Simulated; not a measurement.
# A frame of liquid Al2O3 from 2400 K (135 atoms): where an added charge goes, part 2 of 4

Aim: add and remove one electron in a frame of liquid Al2O3 from 2400 K (135 atoms), with atoms held and relaxed, and read trapping energy and localisation.

Kohn-Sham DFT, PBE, PAW (set soft_2), plane waves.

The cell: 54 Al and 81 O. The network of bonds at the start is that of the classical potential that made the cell. Only the Γ point is sampled, in a cell whose shortest periodic width is 12 Å. The liquid is relaxed first.

So far. Step 2 (Single point at the start): The r.m.s. force at the start is 2.5 eV/Å. Step 3 (Relaxation): The relaxation converged after 17 steps, 57.0 eV below its start, with a largest force component of 0.048 eV/Å.

## (4) Single point at the relaxed geometry

The electronic structure is read at the final geometry, in a run of its own.

The input, input.yaml:

```yaml
crystal:
  lattice:
    - [11.6084, 0.0, 0.0]
    - [0.0, 11.6084, 0.0]
    - [0.0, 0.0, 11.6084]
  atoms:
    - { symbol: Al, position: [0.50247, 0.74994, 0.61029] }
    - { symbol: Al, position: [0.48932, 0.67322, 0.39802] }
    - { symbol: Al, position: [0.16954, 0.24084, 0.3543] }
    - { symbol: Al, position: [0.53477, 0.87934, 0.25413] }
    - { symbol: Al, position: [0.82731, 0.88906, 0.27514] }
    - { symbol: Al, position: [0.53479, 0.07872, 0.42814] }
    [... 123 atom lines left out ...]
    - { symbol: O, position: [0.30011, 0.48749, 0.91655] }
    - { symbol: O, position: [0.12714, 0.98515, 0.24144] }
    - { symbol: O, position: [0.50757, 0.06292, 0.006] }
    - { symbol: O, position: [0.33291, 0.94193, 0.13912] }
    - { symbol: O, position: [0.57887, 0.79993, 0.37555] }
    - { symbol: O, position: [0.05041, 0.98179, 0.97745] }
kpoints:
  mp_grid: { grid: [1, 1, 1] }
hamiltonian:
  xc: pbe
scf:
  occupations: { method: fermi_dirac, width: 0.207 }
output:
  forces: true
  stress: true
  populations: intrinsic
  dos:
    method: { smearing: { sigma: 0.15 } }
    de: 0.1
    projected: { site_lists: { Al: [Al], O: [O] } }
  eigenvalues: true
  write_density: true
  write_potential: true
  volumetric_format: npy
  elf: true
```

Launch:

```
$ dft run input.yaml --threads 4 --pin off --max-ram 8192MiB --backend cpu --events-out ev --progress --plain --runs-dir out
```

Numbers of over 12 decimals in the logs are rounded to 6 here.

Log:

```text
[...]
Crystal: 135 atoms, lattice volume = 1564.289 Å³
Basis set: ecut = 420 eV, 30647 PW (Γ), exchange–correlation on 160×160×160 points (8 copies of the dense FFT grid, shifted against one another)
Bands: 478, of which v1, the nominal top of the filled ones, is band 324 counted from 1 (323 counted from 0)
Symmetry: 1 space group operations
[...]
k-points: 1
[...]
SCF iter   1: F=—  HF=-75163.665949 eV  |F-HF|=—  |Δ(HF+E_count)|=         —  Δρ=2.43e-3  dr2=1.07e-1  ethr=1.77e-3  ⟨swp⟩=5.0  Hψ=2015  notcnv=0  defer=60
[...]
SCF iter   9: F=-75163.676227 eV  HF=-75163.676227 eV  |F-HF|=1.67e-9  |Δ(HF+E_count)|=   1.54e-8  Δρ=2.28e-6  dr2=6.72e-8  ethr=1.54e-11  ⟨swp⟩=19.0  Hψ=4060  notcnv=0
SCF 1 converged in 9 iterations: F = -75163.676227 eV  dr2 = 6.72e-8
[...]
SCF converged after 9 iterations
Free energy (F): -75163.676227 eV
[...]
Internal energy: -75163.667701 eV  (E = F + TS)
E sigma→0 (E₀):  -75163.671964 eV
Entropy (-TS):   -0.008527 eV (-0.063 meV/atom)
Fermi energy:    6.461870 eV
[...]
--- Forces (eV/Å), atoms counted from 1 ---
  atom   1  Al     0.00140726    -0.01290160    -0.00493629
  atom   2  Al     0.00480545    -0.00750335     0.04714794
  atom   3  Al     0.00467449     0.00370283     0.00399958
  atom   4  Al    -0.00229486     0.00167772     0.00229810
  atom   5  Al    -0.00283132    -0.00397784     0.00059536
  atom   6  Al     0.00055442    -0.00877106    -0.00031570
  atom   7  Al    -0.00653723    -0.00219302    -0.00010692
  atom   8  Al     0.00345190     0.00576010    -0.00891673
  atom   9  Al    -0.00173663    -0.00297567     0.00120904
  atom  10  Al     0.00046045    -0.00291497    -0.01208372
  atom  11  Al     0.00564152     0.00596473    -0.01161973
  atom  12  Al     0.00713166    -0.00233292     0.00600789
  atom  13  Al    -0.00004775     0.00058962     0.00181634
  atom  14  Al     0.00226642     0.01277350     0.00157921
[...]
atom 134  O      0.00321562     0.00086596    -0.00919965
  atom 135  O      0.00204812     0.00087871     0.00636344
  max |Σ_I F_I| component: 9.79e-5 eV/Å
--- Stress (GPa, compression-positive) ---
       -2.869262      -1.990500      -0.432127
       -1.990489      -0.308024       0.947499
       -0.432118       0.947497      -2.794046
  P = ⅓ Tr σ = -1.9904 GPa (-19.904 kbar)
--- Band table (eV) ---
[...]
--- intrinsic populations: 135 sites ---
  site symbol       q [e]
     0     Al      1.6328
     1     Al      1.6667
     2     Al      1.6701
[...]
134      O      6.8752
  spilling = 0.000000 (of n_electrons = 648.000000)
```

Wall time 36 s (4 threads of Arm Neoverse V2, shared host); peak memory 2.2 GiB.

Read from the output:

* free energy: -75163.6762 eV
* free energy per atom: -556.7680 eV/atom
* SCF cycles: 9
* pressure: -1.99 GPa
* r.m.s. force component: 0.00545 eV/Å
* longest force: 0.04798 eV/Å
* Fermi energy: 6.462 eV
* gap (highest filled to lowest empty level): 3.01 eV

Intrinsic-atomic-orbital charges by element and coordination:

```
element  coordination  atoms  mean charge (e)  spread   least    most
     Al           all     54             1.34  0.0306    1.27    1.40
     Al             4     33             1.35  0.0221    1.32    1.40
     Al             5     17             1.32  0.0186    1.28    1.34
     Al             6      4             1.28  0.0137    1.27    1.30
      O           all     81           -0.892  0.0218  -0.951  -0.842
      O             2      8           -0.924  0.0225  -0.951  -0.891
      O             3     67           -0.890  0.0176  -0.926  -0.845
      O             4      6           -0.865  0.0118  -0.880  -0.842
```

Density of states as counts of states in windows of 1 eV (from the Fermi level), total and the larger projections:

```
from (eV)  to (eV)  total   O p  Al p  Al s
      -10       -9    0.0   0.0   0.0   0.0
       -9       -8   25.4  18.8   1.6   4.3
       -8       -7   51.8  38.9   4.6   6.7
       -7       -6   64.7  50.5   8.7   3.5
       -6       -5   80.8  67.4   9.6   1.8
       -5       -4   94.5  84.5   6.8   1.0
       -4       -3   92.8  87.2   3.2   0.4
       -3       -2   68.4  65.4   1.6   0.2
       -2       -1    7.7   7.3   0.2   0.0
       -1        1    0.0   0.0   0.0   0.0
        1        2    2.0   0.0   0.1   1.2
        2        3    3.1   0.5   1.1   0.8
        3        4   15.2   2.3   5.8   3.7
        4        5   28.9   4.2  13.3   5.5
```

Between -22 and -10 eV lie 162 more states.

The levels nearest the highest filled one (over half full), pooled over k-points and spins:

```
level less the highest filled one (eV)  occupation
                                -0.437           2
                                -0.403           2
                                -0.376           2
                                -0.313           2
                                -0.242           2
                                     0        2.00
                                  3.01       0.002
                                  4.42           0
                                  4.66           0
                                  4.79           0
                                  4.87           0
                                  4.91           0
```

Electrostatic potential energy in the ac plane at fractional y = 0.001, with atoms of Al and O within 0.2 Å of it. With pseudopotentials it is smooth inside the atoms' cores, unlike the true potential.

Ten even steps from '0' (-32 eV) to '9' (11 eV), each cell a mean:
```
200388889988888888899999312654456
744555568999998765678999878754457
987557657999997566558999999976678
997557657999987567558999999842589
998755568999425655563258888600079
997337889998425888850016656731478
786127999999989999984356545688766
588778888999999999999987656788644
689886567899999999999998885237765
899875456899999999999999981005888
999976567899999999999999985238999
999988889999999988899988987789999
877788999999999877787212776678999
555568999999999876675000676678888
467558999999986577788546888862257
555568887678830028889999998830027
766657875445740038999999998863368
997101664654787789999999998889999
997101775556899999999988888899999
878768988777899999999987778899999
766789999876789999999875557899998
777889999876678999999875457899998
888899999865568999999987667898888
522699999875568888999998313776678
```
Columns run along a (11.6 Å; values clipped at the 3rd and 97th percentile), rows up along c (11.6 Å). Atoms in or near the plane, at fractional coordinates: Al at (0.06, 0.38), Al at (0.52, 0.86), Al at (0.16, 0.87), O at (0.83, 0.60), O at (0.88, 0.80), O at (0.90, 0.35), O at (0.45, 0.33), O at (0.67, 0.44), O at (0.13, 0.24).

Valence density in the ac plane at fractional y = 0.001, with atoms of Al and O within 0.2 Å of it. It is the smooth field of the valence electrons, not physical close to the nuclei.

Ten steps, logarithmic in the rise over the least value, from '0' (0.0 e/Å³) to '9' (6.4 e/Å³), each cell a mean:
```
799742223332112455421125787532135
677642234432112333321113555432224
233321133322222211122111222344432
112221122223454311234432112478752
123453211135787532367874223699963
236775321135787432469985323578753
246886321123454311257875322344432
234554322111111100123332234443321
122332233321000000001111247875421
222222344431000000000001258997421
222222234321000000001111246875311
233221122210000000123454333443111
223221111100000111235898532222111
222222222100123332246999632244432
211122222211246654234676422468864
322333222222479975212332212479985
234665432113479974211111112368864
236898642112345543112333221234432
136898632233322211113455421111111
124565322455431000012455422222221
222222112466532100001233322234432
222210012355432121111122332234432
454321001233322344311123555333323
688631111222123455421125787532234
```
Columns run along a (11.6 Å), rows up along c (11.6 Å). Atoms in or near the plane, at fractional coordinates: Al at (0.06, 0.38), Al at (0.52, 0.86), Al at (0.16, 0.87), O at (0.83, 0.60), O at (0.88, 0.80), O at (0.90, 0.35), O at (0.45, 0.33), O at (0.67, 0.44), O at (0.13, 0.24).

Between filled and empty levels lie 3.01 eV (at Γ alone); a semilocal functional tends to put such gaps too low. In a disordered cell it changes from sample to sample and from frame to frame. Mean intrinsic-atomic-orbital charges: Al +1.34, O -0.89 e. The largest share in the top eV of filled states is O p (97 % of the projected weight), and in the lowest eV of empty states Al s (62 % of the projected weight).

## (5) An extra electron, atoms held

The electron count changes by one with the atoms held: a vertical process, on a uniform background, with spin and a narrow Fermi–Dirac smearing. Its energy against the neutral cell hangs on the program's zero of potential.

The input, input.yaml:

```yaml
crystal:
  lattice:
    - [11.6084, 0.0, 0.0]
    - [0.0, 11.6084, 0.0]
    - [0.0, 0.0, 11.6084]
  atoms:
    [... the 135 atom lines of step 4 ...]
total_charge: -1
kpoints:
  mp_grid: { grid: [1, 1, 1] }
hamiltonian:
  xc: pbe
scf:
  occupations: { method: fermi_dirac, width: 0.01 }
  lower_state_search: "off"
output:
  forces: true
  stress: true
  populations: true
  dos:
    method: { smearing: { sigma: 0.1 } }
    de: 0.1
    projected: { site_lists: { Al: [Al], O: [O] } }
  eigenvalues: true
  write_density: true
  write_potential: true
  volumetric_format: npy
magnetization:
  spin_polarized: true
  initial_magnetization: 1
```

Log:

```text
[...]
Crystal: 135 atoms, lattice volume = 1564.289 Å³
Basis set: ecut = 420 eV, 30647 PW (Γ), exchange–correlation on 160×160×160 points (8 copies of the dense FFT grid, shifted against one another)
Bands: 460, of which v1, the nominal top of the filled ones, is band 325 counted from 1 (324 counted from 0)
Symmetry: 1 space group operations
[...]
k-points: 1
[...]
Starting moments: Σ|m| = 1 μB on 135 of 135 sites
[...]
SCF iter   1: F=—  HF=-75222.719076 eV  |F-HF|=—  |Δ(HF+E_count)|=         —  Δρ=5.95e-2 (↑5.89e-2 ↓5.95e-2)  dr2=2.37e2  dr2_m=2.18e-3  M=1.000 μB ∫|m|=1.002 μB  β_m=1.00  ethr=3.10e-3  ⟨swp⟩=6.0  Hψ=3940  notcnv=0  defer=84
[...]
spin=Collinear: Resta preconditioning applied to the charge; magnetization (m = ρ↑ − ρ↓) channel mixes plain (no charge-response kernel on spin).
SCF iter   2: F=—  HF=-75168.617976 eV  |F-HF|=—  |Δ(HF+E_count)|=         —  Δρ=2.64e-2 (↑2.63e-2 ↓2.64e-2)  dr2=5.26e1  dr2_m=3.39e-4  M=0.685 μB ∫|m|=0.719 μB  β_m=0.30  ethr=3.10e-3  ⟨swp⟩=2.0  Hψ=1720  notcnv=0  defer=258
[...]
SCF iter   8: F=—  HF=-75155.834784 eV  |F-HF|=—  |Δ(HF+E_count)|=   6.72e-3  Δρ=1.71e-4 (↑1.57e-4 ↓1.71e-4)  dr2=2.16e-3  dr2_m=2.53e-5  M=0.716 μB ∫|m|=0.750 μB  β_m=0.30  ethr=9.97e-7  ⟨swp⟩=3.0  Hψ=1113  notcnv=0  defer=252
[...]
spin-set hold released at iteration 8 (site moments contracting): the magnetisation degrees of freedom join the quasi-Newton model from the next iteration; the mixer history was flushed
SCF iter   9: F=—  HF=-75155.835520 eV  |F-HF|=—  |Δ(HF+E_count)|=   7.36e-4  Δρ=1.26e-4 (↑1.19e-4 ↓1.26e-4)  dr2=1.33e-3  dr2_m=1.60e-5  M=0.726 μB ∫|m|=0.761 μB  β_m=0.65  ethr=3.32e-7  ⟨swp⟩=2.0  Hψ=685  notcnv=0  defer=252
SCF iter  10: F=—  HF=-75155.837330 eV  |F-HF|=—  |Δ(HF+E_count)|=   1.81e-3  Δρ=3.37e-5 (↑3.37e-5 ↓3.00e-5)  dr2=9.63e-5  dr2_m=1.79e-6  M=0.761 μB ∫|m|=0.800 μB  β_m=0.82  ethr=2.05e-7  ⟨swp⟩=3.0  Hψ=1184  notcnv=0  defer=252
[...]
SCF iter  15: F=-75155.836385 eV  HF=-75155.836385 eV  |F-HF|=3.93e-8  |Δ(HF+E_count)|=   1.64e-7  Δρ=6.82e-7 (↑6.82e-7 ↓5.49e-7)  dr2=2.71e-8  dr2_m=1.08e-9  M=0.774 μB ∫|m|=0.815 μB  β_m=0.88  ethr=1.54e-11  ⟨swp⟩=20.0  Hψ=8180  notcnv=0
SCF iter  16: F=-75155.836385 eV  HF=-75155.836385 eV  |F-HF|=5.88e-9  |Δ(HF+E_count)|=   5.97e-8  Δρ=5.97e-7 (↑5.73e-7 ↓5.97e-7)  dr2=1.60e-8  dr2_m=4.07e-10  M=0.773 μB ∫|m|=0.815 μB  ethr=4.17e-12  ⟨swp⟩=5.5  Hψ=4650  notcnv=0
SCF 1 converged in 16 iterations: F = -75155.836385 eV  dr2 = 1.60e-8
[...]
SCF converged after 16 iterations
Magnetization: 0.7732 μB (324.8866 up, 324.1134 down)
Absolute magnetization: 0.8166 μB (∫|ρ↑−ρ↓|, with the PAW one-centre terms)
[...]
Per-site moments (μB) at R_I (Å): [(0.00129939, 0.738124), (0.0010465, 0.750729), (0.00186648, 0.720898), (0.00334391, 0.726105), (0.00180935, 0.725910), [...]
Free energy (F): -75155.836385 eV
[...]
Internal energy: -75155.829314 eV  (E = F + TS)
E sigma→0 (E₀):  -75155.832850 eV
Entropy (-TS):   -0.007071 eV (-0.052 meV/atom)
Fermi energy:    7.842525 eV
[...]
Σ components = -75155.836385   (vs F -75155.836385, Δ=0.00e0)
--- Forces (eV/Å), atoms counted from 1 ---
  atom   1  Al     0.00808073    -0.00649880     0.00202905
  atom   2  Al    -0.00125212    -0.01995776     0.02153585
  atom   3  Al     0.03738137     0.06822233    -0.02012335
  atom   4  Al    -0.02014384     0.09414105    -0.07808212
[...]
atom 135  O     -0.00312740     0.00579201    -0.01977128
  max |Σ_I F_I| component: 1.93e-4 eV/Å
--- Stress (GPa, compression-positive) ---
       -2.643265      -1.967500      -0.454500
       -1.967489      -0.143403       0.959637
       -0.454491       0.959635      -2.610335
  P = ⅓ Tr σ = -1.7990 GPa (-17.990 kbar)
--- Band table (eV) ---
[...]
--- Löwdin populations: 135 sites ---
  site symbol       q [e]    m [muB]
     0     Al      1.6401     0.0122
     1     Al      1.6715     0.0086
     2     Al      1.6809     0.0156
[...]
134      O      6.8174     0.0016
  spilling = 0.008522 (of n_electrons = 649.000000)
```

The job ended after 84 s (4 threads; peak memory 3.6 GiB; 5.5 min of CPU time).

An extra electron, atoms held: the energy stands 7.84 eV above that of the reference, with a moment of 0.77 μB.

The levels nearest the highest filled one (over half full), pooled over k-points and spins:

```
level less the highest filled one (eV)  occupation
                                 -3.25           1
                                 -3.03           1
                                 -3.03           1
                                     0       0.887
                                0.0411       0.113
                                  1.41           0
                                  1.48           0
                                  1.65           0
```

Spin density in the ac plane at fractional y = 0.001, with atoms of Al and O within 0.2 Å of it.

Ten even steps from '0' (-0.50 × 1e-3 e/Å³) to '9' (5.59 × 1e-3 e/Å³), each cell a mean:
```
134101111111221100011110110011110
011001110001112111111110000111111
111111110000111111111111000000011
111111111100000111111000110011100
110000111100000001000000110013210
100110111110000001012310011001100
100110111110000011001110111000011
110000111111001111110011110000111
211111111001111111111111100110112
111122110001111222211111102641011
111122211111122333321111101320011
101123322111224566521000010001111
111122222222234688521341011111111
111122211222222455411781012110011
111122112332100011210120012112101
111111123553105930121101121028510
110010123443103200221111122113210
110152012222100012331000122210011
110032011111111235531000023321111
221000011000011345432000123211112
222111111001001233332211122110011
222111111110011111222321111100011
101111112221111000011221000001111
022101111222221001001110131011110
```
Columns run along a (11.6 Å), rows up along c (11.6 Å). Atoms in or near the plane, at fractional coordinates: Al at (0.06, 0.38), Al at (0.52, 0.86), Al at (0.16, 0.87), O at (0.83, 0.60), O at (0.88, 0.80), O at (0.90, 0.35), O at (0.45, 0.33), O at (0.67, 0.44), O at (0.13, 0.24).

## (6) An extra electron, atoms relaxed

The atoms now respond to the charge; the energy gained comes from screening by the atoms, from trapping if the charge localises, and from any strain left in the reference.

input.yaml, the sections that differ from step 5:

```yaml
output:
  forces: true
relax:
  f_tol: 0.05
  max_steps: 90
# crystal, total_charge, kpoints, hamiltonian, scf, magnetization: as in step 5
```

Log:

```text
[...]
Crystal: 135 atoms, lattice volume = 1564.289 Å³
Basis set: ecut = 420 eV, 30647 PW (Γ), exchange–correlation on 160×160×160 points (8 copies of the dense FFT grid, shifted against one another)
Bands: 460, of which v1, the nominal top of the filled ones, is band 325 counted from 1 (324 counted from 0)
Symmetry: 1 space group operations
[...]
k-points: 1
[...]
Starting moments: Σ|m| = 1 μB on 135 of 135 sites
[...]
SCF iter   1: F=—  HF=-75222.719077 eV  |F-HF|=—  |Δ(HF+E_count)|=         —  Δρ=5.95e-2 (↑5.89e-2 ↓5.95e-2)  dr2=2.37e2  dr2_m=2.18e-3  M=1.000 μB ∫|m|=1.002 μB  β_m=1.00  ethr=3.10e-3  ⟨swp⟩=6.0  Hψ=3940  notcnv=0  defer=84
[...]
SCF iter  12: F=-75155.836383 eV  HF=-75155.836383 eV  |F-HF|=2.95e-7  |Δ(HF+E_count)|=   2.80e-5  Δρ=7.05e-6 (↑7.05e-6 ↓6.37e-6)  dr2=3.41e-6  dr2_m=1.73e-8  M=0.774 μB ∫|m|=0.815 μB  ethr=6.75e-9  ⟨swp⟩=1.0  Hψ=2264  notcnv=0
SCF 1 converged in 12 iterations: F = -75155.836383 eV  dr2 = 3.41e-6
[...]
relax step   1: F+E_penalty+E_count = -75155.83638312 eV  Δ(F+E_penalty+E_count) = +0.000e0 eV  max|allowed force component| = 1.019e-1 eV/Å  Δτ_max = 0.0000 Å  (12 SCF iters, dr2 threshold 6.25e-5 eV, accepted)
[...]
relax step   2: F+E_penalty+E_count = -75155.84449619 eV  Δ(F+E_penalty+E_count) = -8.113e-3 eV  max|allowed force component| = 6.257e-2 eV/Å  Δτ_max = 0.0081 Å  (8 SCF iters, accepted)
[...]
relax step   3: F+E_penalty+E_count = -75155.84857342 eV  Δ(F+E_penalty+E_count) = -4.077e-3 eV  max|allowed force component| = 2.292e-2 eV/Å  Δτ_max = 0.0092 Å  (8 SCF iters, accepted)
SCF converged after 8 iterations
Magnetization: 0.8124 μB (324.9062 up, 324.0938 down)
Absolute magnetization: 0.8597 μB (∫|ρ↑−ρ↓|, with the PAW one-centre terms)
[...]
Per-site moments (μB) at R_I (Å): [(0.0013452, 0.738978), (0.00110319, 0.750937), (0.00201322, 0.721487), (0.00377952, 0.728153), (0.00188082, 0.726475), [...]
Free energy (F): -75155.848573 eV
[...]
Internal energy: -75155.842350 eV  (E = F + TS)
E sigma→0 (E₀):  -75155.845461 eV
Entropy (-TS):   -0.006224 eV (-0.046 meV/atom)
Fermi energy:    7.820007 eV
[...]
--- Forces (eV/Å), atoms counted from 1 ---
  atom   1  Al    -0.00053217     0.00362624     0.00470250
  atom   2  Al    -0.00068856    -0.00321876     0.01641184
  atom   3  Al     0.00107280     0.00764296    -0.00505296
  atom   4  Al     0.00264072    -0.02057044     0.00129461
  atom   5  Al    -0.00019412     0.00909640    -0.00325831
  atom   6  Al     0.00049095     0.00000104     0.01109190
  atom   7  Al    -0.00139359     0.00228971    -0.00682771
  atom   8  Al    -0.00317719     0.01858386    -0.00060178
  atom   9  Al    -0.01311914     0.01228388     0.00071476
  atom  10  Al     0.01872057     0.01340839     0.00207535
  atom  11  Al    -0.00481206    -0.00354275    -0.00266240
  atom  12  Al     0.00046082     0.00331698    -0.00143332
  atom  13  Al     0.00250679    -0.00929655     0.02292240
  atom  14  Al     0.00526491    -0.00340574     0.00255208
[...]
atom 134  O     -0.00541195     0.00363165    -0.00535225
  atom 135  O      0.00449771     0.00026090     0.00036501
  max |Σ_I F_I| component: 1.60e-4 eV/Å
--- Relaxed structure (3 steps of the walk, 3 accepted, 0 SCFs on fresh bases) ---
  F+E_penalty+E_count = -75155.84857342 eV   max|allowed force component| = 2.292e-2 eV/Å
  atoms:
    - { symbol: Al, position: [0.502323, 0.749798, 0.610470] }
    - { symbol: Al, position: [0.489486, 0.673113, 0.397991] }
    - { symbol: Al, position: [0.169343, 0.241265, 0.354360] }
    - { symbol: Al, position: [0.535039, 0.879525, 0.253464] }
[...]
- { symbol: O, position: [0.050262, 0.981940, 0.977330] }
```

The job ended after 1.8 min (4 threads; peak memory 3.5 GiB; 7 min of CPU time).

The relaxation converged after 3 steps, 0.0122 eV below its start, with a largest force component of 0.023 eV/Å.

An extra electron, atoms relaxed: the energy stands 7.83 eV above that of the reference, with a moment of 0.81 μB.

(Part 2 of 4 ends here.)

[Logs are printed without paths, hosts, clocks, repeated set-up lines and the standing remarks that a program may print on its own settings, such as how far it seeks lower states.]

[Hosts, paths, dates, database ids (printed as entryN), source tags and the programs' standing remarks are cut or masked in the printed files.]
